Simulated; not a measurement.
WS2:

```
W S
1.0
    -2.18592    2.18592    3.19240
     2.18592   -2.18592    3.19240
     2.18592    2.18592   -3.19240
W S
1 2
Direct
  0.00000 0.00000 0.00000
  0.75000 0.25000 0.50000
  0.50000 0.50000 0.00000
```

The cell was built by a generator and needn't be a form met in nature.

| Item | Value |
| --- | --- |
| Program | unnamed code |
| Task | relaxation of cell and atoms |
| Functional | PBEsol |
| Potentials or basis | all-electron LAPW, scalar-relativistic |
| Basis error allowed | 0.002 eV/atom |
| k mesh | 7 × 7 × 7 |
| Occupations | fermi-dirac, width 0.05 eV |
| Spin | no spin polarisation |

At the start: volume 20.34 Å³/atom.

**Question.** How do energy, volume and symmetry change on relaxing?

**Answer.** Over 15 steps the energy falls by 853.2 meV/atom and the volume is 16.08 Å³/atom (-20.9 %); space group I-4m2 (No. 119, to 0.05 Å).

The path:
```tsv
step	energy change (eV)	largest force (eV/Å)	volume (Å³)
1	0.0000	0.0000	61.02
2	-0.9644	0.0000	52.66
3	-1.2020	0.0000	45.22
4	-1.2322	0.0000	47.21
5	-1.2353	0.0000	46.95
6	-1.2971	0.0000	45.77
7	-1.5396	0.0000	46.19
8	-1.8934	0.0000	45.99
9	-2.1957	0.0000	45.91
10	-2.3849	0.0000	46.31
11	-2.4921	0.0000	47.37
12	-2.5521	0.0000	47.37
13	-2.5594	0.0000	48.30
14	-2.5595	0.0000	48.24
15	-2.5595	0.0000	48.24
```

Final structure:
```
W S
1.0
    -1.71315    1.71315    4.10903
     1.71315   -1.71315    4.10903
     1.71315    1.71315   -4.10903
W S
1 2
Direct
  0.00000 0.00000 0.00000
  0.75000 0.25000 0.50000
  0.50000 0.50000 0.00000
```

Caveat: the k mesh is thin for a metal, which can move the energy by tens of meV per atom; the volume moved by over 15 %.

Timing: the PBEsol cell relaxation behind this (3 atoms in its input) needed 5.3 min (wall time) on 2 threads of Arm Neoverse N1, with a peak memory of 0.41 GiB. The command was `dft run input.yaml --threads 2 --pin off --max-ram 6144MiB --backend cpu --events-out ev --progress --plain --runs-dir out`. The host was shared, and the program was a development build.
